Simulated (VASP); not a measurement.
# TiB2: interstitial H from one void to a neighbouring one, part 3 of 5

Wanted: the minimum-energy path in TiB2 for this move: interstitial H from one void to a neighbouring one. The start is a cell from a database of measured crystal structures.

VASP 6.6.1, plane waves and PAW; the level of theory is named at each step.

So far. Step 2 (Relax the host): The run ended after 4 ionic steps, 0.000 eV below its first step, once forces and stress met EDIFFG = -0.02. Step 3 (Relax the start): The run ended after 47 ionic steps, 0.733 eV below its first step, once the forces on the free atoms met EDIFFG = -0.05.

## (4) Relax the end

Level of this step: PBE; plane waves and PAW (Ti, B, H) (VASP).

The end state is relaxed in the same way, so that both ends share their errors.

INCAR reads:

```
SYSTEM = Ti8B16H
PREC = Normal
ENCUT = 320
EDIFF = 1E-05
NELM = 120
ISMEAR = 1
SIGMA = 0.15
LREAL = Auto
ALGO = Fast
GGA = PE
NBANDS = 60
LASPH = .TRUE.
LORBIT = 11
LWAVE = .FALSE.
LCHARG = .FALSE.
KPAR = 3
IBRION = 2
NSW = 60
ISIF = 2
EDIFFG = -0.05
POTIM = 0.4
MAXMIX = 40
ISYM = 0
```

POSCAR reads:

```
Ti8B16H
1.0
    6.0703708046      0.0000000000      0.0000000000
   -3.0351854024      5.2570953272      0.0000000000
    0.0000000000      0.0000000000      6.4421798352
Ti B H
8 16 1
Direct
    0.0022949922     -0.0013133325     -0.0046003630
   -0.0012105019     -0.0016961007      0.5024070232
   -0.0024642264      0.4937956262     -0.0037104307
    0.0042048553      0.5025860859      0.4980123394
    0.5008441106      0.0016951321      0.0014541796
    0.5033748325      0.0009757694      0.4997056017
    0.5011554000      0.5040164491     -0.0069878654
    0.4996059460      0.5001255450      0.4955749482
    0.3331909906      0.1641889447      0.2526774937
    0.3341924035      0.1692123813      0.7537839478
    0.3329291792      0.6633350887      0.2452987384
    0.3388984943      0.6662432686      0.7478623231
    0.8334445151      0.1659384647      0.2526455091
    0.8334712706      0.1667189753      0.7477815592
    0.8329138033      0.6627334424      0.2520672799
    0.8354539933      0.6608661781      0.7423434946
    0.1735456805      0.3430265106      0.2468925895
    0.1636663412      0.3355739963      0.7473899468
    0.1643372828      0.8320089615      0.2516516213
    0.1658599067      0.8343905059      0.7494519456
    0.6632753651      0.3321165921      0.2470494470
    0.6645503231      0.3290577167      0.7466070666
    0.6713657400      0.8331310003      0.2498326590
    0.6675514709      0.8317322325      0.7492905030
    0.3352712762      0.1677410845     -0.0035990822
```

KPOINTS reads:

```
Automatic mesh
0
Gamma
3 3 3
0 0 0
```

Potentials, in the order of the species: Ti, B and H (PBE family, release 64).

Launch:

```bash
$ mpirun -np 3 vasp_std
```

What it wrote:

```text
[... set-up lines as in an earlier step ...]
 entering main loop
       N       E                     dE             d eps       ncg     rms          rms(c)
DAV:   1     0.451625763538E+03    0.45163E+03   -0.20861E+04  1720   0.848E+02
DAV:   2    -0.134269136489E+03   -0.58589E+03   -0.55105E+03  1704   0.264E+02
DAV:   3    -0.232066980393E+03   -0.97798E+02   -0.95484E+02  2360   0.111E+02
DAV:   4    -0.235808688011E+03   -0.37417E+01   -0.37115E+01  2208   0.225E+01
DAV:   5    -0.235885226768E+03   -0.76539E-01   -0.76416E-01  2192   0.305E+00    0.657E+01
RMM:   6    -0.192778501235E+03    0.43107E+02   -0.16116E+02  1685   0.487E+01    0.927E+00
RMM:   7    -0.196516307804E+03   -0.37378E+01   -0.50664E+01  1703   0.192E+01    0.148E+01
RMM:   8    -0.196913495088E+03   -0.39719E+00   -0.50826E+00  1695   0.826E+00    0.105E+01
RMM:   9    -0.197675253325E+03   -0.76176E+00   -0.29302E+00  1688   0.389E+00    0.114E+01
RMM:  10    -0.196053949209E+03    0.16213E+01   -0.52717E+00  1750   0.970E+00    0.133E+01
RMM:  11    -0.196049499666E+03    0.44495E-02   -0.20812E+00  1688   0.419E+00    0.139E+01
RMM:  12    -0.196223315829E+03   -0.17382E+00   -0.10778E+00  1681   0.268E+00    0.137E+01
RMM:  13    -0.196381541019E+03   -0.15823E+00   -0.38353E-01  1726   0.176E+00    0.138E+01
RMM:  14    -0.196442865265E+03   -0.61324E-01   -0.16725E-01  1730   0.115E+00    0.113E+01
RMM:  15    -0.196420037636E+03    0.22828E-01   -0.24459E-02  1689   0.642E-01    0.100E+01
RMM:  16    -0.196366959442E+03    0.53078E-01   -0.19497E-02  1680   0.615E-01    0.776E+00
RMM:  17    -0.196287465376E+03    0.79494E-01   -0.22572E-02  1733   0.591E-01    0.630E+00
RMM:  18    -0.196126547546E+03    0.16092E+00   -0.14226E-01  2076   0.135E+00    0.424E+00
RMM:  19    -0.196019463235E+03    0.10708E+00   -0.12913E-01  2131   0.132E+00    0.245E+00
RMM:  20    -0.195976077148E+03    0.43386E-01   -0.44437E-02  1889   0.786E-01    0.163E+00
RMM:  21    -0.195946897859E+03    0.29179E-01   -0.61592E-02  2044   0.849E-01    0.673E-01
RMM:  22    -0.195938106059E+03    0.87918E-02   -0.23206E-02  1791   0.557E-01    0.226E-01
RMM:  23    -0.195939035129E+03   -0.92907E-03   -0.26208E-03  1688   0.214E-01    0.467E-01
RMM:  24    -0.195937405758E+03    0.16294E-02   -0.50288E-03  1721   0.281E-01    0.184E-01
RMM:  25    -0.195937355915E+03    0.49844E-04   -0.18313E-03  1681   0.105E-01    0.177E-01
RMM:  26    -0.195937248754E+03    0.10716E-03   -0.37349E-04  1695   0.727E-02    0.107E-01
RMM:  27    -0.195937224111E+03    0.24643E-04   -0.17795E-04  1626   0.339E-02    0.649E-02
RMM:  28    -0.195937216891E+03    0.72199E-05   -0.39618E-05  1342   0.166E-02
   1 F= -.19593722E+03 E0= -.19593696E+03  d E =-.195937E+03
 curvature:   0.00 expect dE= 0.000E+00 dE for cont linesearch  0.000E+00
 trial: gam= 0.00000 g(F)=  0.512E+00 g(S)=  0.000E+00 ort = 0.000E+00 (trialstep = 0.100E+01)
 search vector abs. value=  0.512E+00
 bond charge predicted
       N       E                     dE             d eps       ncg     rms          rms(c)
DAV:   1    -0.196192339005E+03   -0.25511E+00   -0.18325E+01  1800   0.151E+01    0.128E+00
RMM:   2    -0.196964220949E+03   -0.77188E+00   -0.41103E+00  1680   0.859E+00    0.565E+00
RMM:   3    -0.197394904081E+03   -0.43068E+00   -0.18990E+00  1682   0.341E+00    0.566E+00
RMM:   4    -0.196317264414E+03    0.10776E+01   -0.21167E+00  1836   0.562E+00    0.217E+00
RMM:   5    -0.196165593717E+03    0.15167E+00   -0.10457E+00  1697   0.327E+00    0.167E+00
RMM:   6    -0.196187344636E+03   -0.21751E-01   -0.23422E-01  1686   0.140E+00    0.130E+00
RMM:   7    -0.196191016558E+03   -0.36719E-02   -0.18262E-02  1700   0.453E-01    0.128E+00
RMM:   8    -0.196190498486E+03    0.51807E-03   -0.61500E-03  1734   0.221E-01    0.872E-01
RMM:   9    -0.196190139187E+03    0.35930E-03   -0.25622E-03  1702   0.167E-01    0.748E-01
RMM:  10    -0.196190010555E+03    0.12863E-03   -0.91113E-04  1682   0.157E-01    0.445E-01
RMM:  11    -0.196189897208E+03    0.11335E-03   -0.55260E-04  1700   0.702E-02    0.314E-01
RMM:  12    -0.196189948969E+03   -0.51762E-04   -0.19688E-04  1680   0.724E-02    0.258E-01
RMM:  13    -0.196189874248E+03    0.74721E-04   -0.85816E-05  1678   0.311E-02    0.105E-01
RMM:  14    -0.196189867206E+03    0.70416E-05   -0.15645E-04  1700   0.401E-02    0.946E-02
RMM:  15    -0.196189859081E+03    0.81253E-05   -0.55249E-05  1498   0.401E-02
   2 F= -.19618986E+03 E0= -.19618943E+03  d E =-.252642E+00
[...]
3 F= -.19618986E+03 E0= -.19618944E+03  d E =-.252645E+00
[...]
4 F= -.19621046E+03 E0= -.19621018E+03  d E =-.206019E-01
[...]
5 F= -.19621402E+03 E0= -.19621381E+03  d E =-.241632E-01
 curvature:  -0.86 expect dE=-0.361E-02 dE for cont linesearch -0.327E-07
 trial: gam= 0.13627 g(F)=  0.421E-02 g(S)=  0.000E+00 ort = 0.346E-04 (trialstep = 0.112E+01)
 search vector abs. value=  0.481E-02
 bond charge predicted
       N       E                     dE             d eps       ncg     rms          rms(c)
DAV:   1    -0.196216875322E+03   -0.28508E-02   -0.18838E-01  1744   0.165E+00    0.101E-01
RMM:   2    -0.196217209564E+03   -0.33424E-03   -0.44715E-03  1680   0.327E-01    0.486E-01
RMM:   3    -0.196217603705E+03   -0.39414E-03   -0.30275E-03  1686   0.226E-01    0.137E-01
RMM:   4    -0.196216857167E+03    0.74654E-03   -0.18764E-03  1683   0.196E-01    0.770E-02
RMM:   5    -0.196217044396E+03   -0.18723E-03   -0.22192E-03  1756   0.140E-01    0.870E-02
RMM:   6    -0.196216920253E+03    0.12414E-03   -0.35283E-04  1682   0.968E-02    0.667E-02
RMM:   7    -0.196216856991E+03    0.63262E-04   -0.18930E-04  1689   0.411E-02    0.284E-02
RMM:   8    -0.196216858012E+03   -0.10209E-05   -0.45368E-05  1357   0.191E-02
   6 F= -.19621686E+03 E0= -.19621660E+03  d E =-.283321E-02
 trial-energy change:   -0.002833  1 .order   -0.002821   -0.004742   -0.000901
 step:   1.3877(harm=  1.3877)  dis= 0.00550  next Energy=  -196.216952 (dE=-0.293E-02)
 reached required accuracy - stopping structural energy minimisation
```

Wall time 2.5 min (3 MPI ranks of Intel Xeon Platinum 8488C (Sapphire Rapids), shared host); peak memory 0.58 GiB; 7.3 min of CPU time.

OUTCAR, selected parts (step 4):

```text
 Found     14 irreducible k-points:

   NELECT =      81.0000    total number of electrons

 E-fermi :   6.3471

 k-point     1 :       0.0000    0.0000    0.0000
  band No.  band energies     occupation
    ...
     37       4.3408      2.00000
     38       5.9284      2.00057
     39       5.9300      2.00060
     40       6.2387      1.93502
     41       6.2392      1.93282
     42       6.8013     -0.00016
     43       6.8019     -0.00016
     44       7.7422     -0.00000
     45       7.7426     -0.00000
     46       7.7825     -0.00000
    ...

 k-point     2 :       0.3333    0.0000    0.0000
  band No.  band energies     occupation
    ...
     37       4.5569      2.00000
     38       5.6779      2.00000
     39       5.8940      2.00017
     40       6.0134      2.00725
     41       6.3680      0.76573
     42       6.4458      0.11090
     43       7.2926     -0.00000
     44       7.8812     -0.00000
     45       7.9068     -0.00000
     46       8.1635     -0.00000
    ...

  Total        2.8801637      2.9175662      0.0273936      0.0078045     -0.0023540      0.0108497
  in kB       22.4457353     22.7372215      0.2134839      0.0608224     -0.0183450      0.0845544
  external PRESSURE =      15.1321469 kB  Pullay stress =       0.0000000 kB

 POSITION                                       TOTAL-FORCE (eV/Angst)
 -----------------------------------------------------------------------------------
      3.00445      5.23369      6.43502        -0.017127     -0.000535     -0.022589
     -3.02959      5.25526      3.21213        -0.010790     -0.007291      0.010353
     -1.51266      2.62755      6.43275         0.007157     -0.019344     -0.000359
     -1.51187      2.62553      3.21094         0.002651      0.017061      0.009802
      0.04171      5.23516      6.43297         0.009651     -0.017758      0.009897
      0.00518      5.25444      3.21286         0.014612      0.001128      0.002784
      1.52440      2.67059      6.43451        -0.018659     -0.000568     -0.023545
      1.52246      2.62658      3.21236         0.007870      0.011097      0.000090
      1.52284      0.87470      1.62757         0.001427     -0.008776     -0.012449
      1.52216      0.87410      4.80335         0.010126      0.007200     -0.022277
      0.00479      3.50280      1.60456        -0.001163      0.001993      0.023855
      0.00504      3.50207      4.81623        -0.004945      0.012217      0.005120
      4.55844      0.87568      1.60651        -0.000426     -0.008106      0.005075
      4.55871      0.87472      4.81794        -0.004795      0.005995     -0.016821
      3.04186      3.50156      1.60541        -0.003000      0.009486      0.024244
      3.04233      3.50157      4.81541        -0.010180      0.007688      0.007890
     -0.00235      1.75588      1.61146         0.003095     -0.010449      0.022057
     -0.00376      1.75635      4.80834         0.000805     -0.013263      0.002675
     -1.51188      4.37014      1.61388        -0.003350      0.004836     -0.003339
     -1.51233      4.36884      4.80990         0.006390     -0.005648     -0.017436
      3.04823      1.75358      1.61432         0.002316      0.020911     -0.010047
      3.04943      1.75486      4.80568         0.002799      0.006895      0.030592
      1.52318      4.37925      1.61561         0.003690     -0.001362     -0.010894
      1.52403      4.37836      4.80842        -0.009563      0.008583      0.017627
      1.52159      0.87775      6.41257         0.011409     -0.021992     -0.032304
 -----------------------------------------------------------------------------------
    total drift:                                0.010875      0.000791      0.012768

  FREE ENERGIE OF THE ION-ELECTRON SYSTEM (eV)
  ---------------------------------------------------
  free  energy   TOTEN  =      -196.2168580124 eV

  energy  without entropy=     -196.2160919694  energy(sigma->0) =     -196.21660266

 total charge
# of ion       s       p       d       tot
------------------------------------------
    1        0.459   0.814   2.904   4.178
    2        0.458   0.810   2.844   4.112
    3        0.452   0.800   2.826   4.079
    4        0.459   0.817   2.850   4.126
    5        0.459   0.814   2.903   4.176
    6        0.458   0.811   2.845   4.113
    7        0.459   0.815   2.905   4.179
    8        0.458   0.811   2.845   4.113
    9        0.686   1.316   0.000   2.002
   10        0.685   1.318   0.000   2.004
   11        0.691   1.331   0.000   2.022
   12        0.691   1.331   0.000   2.022
   13        0.691   1.331   0.000   2.022
   14        0.691   1.331   0.000   2.022
   15        0.691   1.330   0.000   2.021
   16        0.691   1.331   0.000   2.022
   17        0.689   1.327   0.000   2.016
   18        0.689   1.327   0.000   2.016
   19        0.689   1.327   0.000   2.016
   20        0.689   1.327   0.000   2.016
   21        0.689   1.327   0.000   2.017
   22        0.689   1.327   0.000   2.016
   23        0.692   1.335   0.000   2.027
   24        0.692   1.335   0.000   2.027
   25        0.571   0.036   0.000   0.607
--------------------------------------------------
tot         15.272  27.777  22.922  65.971

[... 6 parts as in an earlier step ...]

[... 6 further parts left out ...]
```

Relaxation path:

| step | energy less that of the first step (eV) | largest force (eV/Å) |
| --- | --- | --- |
| 1 | 0.0000 | 1.4944 |
| 2 | -0.2526 | 0.4270 |
| 3 | -0.2526 | 0.4263 |
| 4 | -0.2732 | 0.1507 |
| 5 | -0.2768 | 0.1165 |
| 6 | -0.2796 | 0.0407 |

The atoms that moved most (Å):

| atom | dx | dy | dz | length |
| --- | --- | --- | --- | --- |
| Ti1 | -0.049 | -0.017 | 0.022 | 0.056 |
| B10 | 0.007 | -0.015 | -0.053 | 0.055 |
| Ti5 | 0.042 | -0.031 | -0.019 | 0.055 |
| B17 | -0.015 | -0.047 | 0.021 | 0.054 |
| B16 | -0.023 | 0.027 | 0.033 | 0.049 |
| Ti7 | 0.012 | 0.021 | 0.037 | 0.044 |
| B21 | 0.030 | 0.008 | 0.023 | 0.038 |
| Ti3 | 0.001 | 0.032 | 0.014 | 0.035 |

The relaxed structure:

```
Ti B H
1.0
     6.07037    0.00000    0.00000
    -3.03519    5.25710    0.00000
     0.00000    0.00000    6.44218
Ti B H
8 16 1
Cartesian
  -0.0307 -0.0234 -0.0072
  0.0056 -0.0018 3.2121
  -1.5127 2.6276 -0.0094
  -1.5119 2.6255 3.2109
  3.0769 -0.0219 -0.0092
  3.0404 -0.0027 3.2129
  1.5244 2.6706 -0.0077
  1.5225 2.6266 3.2124
  1.5228 0.8747 1.6276
  1.5222 0.8741 4.8034
  0.0048 3.5028 1.6046
  0.0050 3.5021 4.8162
  4.5584 0.8757 1.6065
  4.5587 0.8747 4.8179
  3.0419 3.5016 1.6054
  3.0423 3.5016 4.8154
  -0.0024 1.7559 1.6115
  -0.0038 1.7564 4.8083
  -1.5119 4.3701 1.6139
  -1.5123 4.3688 4.8099
  3.0482 1.7536 1.6143
  3.0494 1.7549 4.8057
  1.5232 4.3792 1.6156
  1.5240 4.3784 4.8084
  1.5216 0.8778 -0.0296
```

This step gave:

```yaml
electronic_cycles: 68
free_energy_toten: -196.2169 eV
energy_at_zero_smearing: -196.2166 eV
fermi_energy: 6.347 eV
```

The run ended after 6 ionic steps, 0.280 eV below its first step, once the forces on the free atoms met EDIFFG = -0.05.

[end of part 3 of 5]

[Lines on the potential files, build, host, timing and source positions are cut from VASP's logs without a mark.]

[Logs are printed without paths, hosts, clocks, repeated set-up lines and the standing remarks that a program may print on its own settings, such as how far it seeks lower states.]

[Hosts, paths, dates, database ids (printed as entryN), source tags and the programs' standing remarks are cut or masked in the printed files.]

[Runs that stopped without an error message from VASP are left out.]
